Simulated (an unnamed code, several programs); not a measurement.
SrTe built on the zincblende prototype, relaxed with PBE in the unnamed code (plane waves, PAW): it is cubic, F-43m (No. 216); conventional cell a = 7.467 Å, 52.04 Å³ an atom. Sr is surrounded by 4 Te at 3.23 Å; Te is surrounded by 4 Sr at 3.23 Å. The cell was then scaled with its shape and fractional coordinates held. Values at 0 K without nuclear motion; spin polarisation is off, and the phase may be a hypothetical one.

```tsv
V (Å³/atom)	E (meV/atom)
48.920	14.25
52.043	0.00
53.604	2.80
55.165	11.02
```

Q: Pass a cubic E = c₀ + c₁u + c₂u² + c₃u³, with u = V − 52.433 Å³, through these points.

A: c₀ = 0.14, c₁ = +0.859, c₂ = 1.250, c₃ = -0.0392 (meV and Å³).

Q: Where is the minimum, and what bulk modulus follows?

A: dE/du = 0 at u = -0.338, so V₀ = 52.09 Å³. B = V₀ d²E/dV² = 52.09 × (2c₂ + 6c₃u) = 52.09 × 2.580 = 134 meV/Å³, and 1 meV/Å³ is 0.16022 GPa: 22 GPa. A third-order Birch-Murnaghan fit to all five points gives 52.09 Å³ and 21 GPa.

Q: Predict the energy and the pressure at the withheld volume, 50.481 Å³.

A: With u = -1.952: E ≈ 3.52 meV and P = −dE/dV ≈ +0.72 GPa. The run gives 3.47 meV and, from its stress, +0.71 GPa.

Run times: 5 of the runs behind this (PBE single point; inputs of 2 atoms) needed 2.6 to 2.8 s of wall time each (median 2.7 s), on 2 threads of Arm Neoverse N1. Launch command: `dft run input.yaml --threads 2 --pin off --max-ram 2764MiB --backend cpu --events-out ev --progress --plain --runs-dir out`. The hosts were shared, and the unnamed code was a development build.
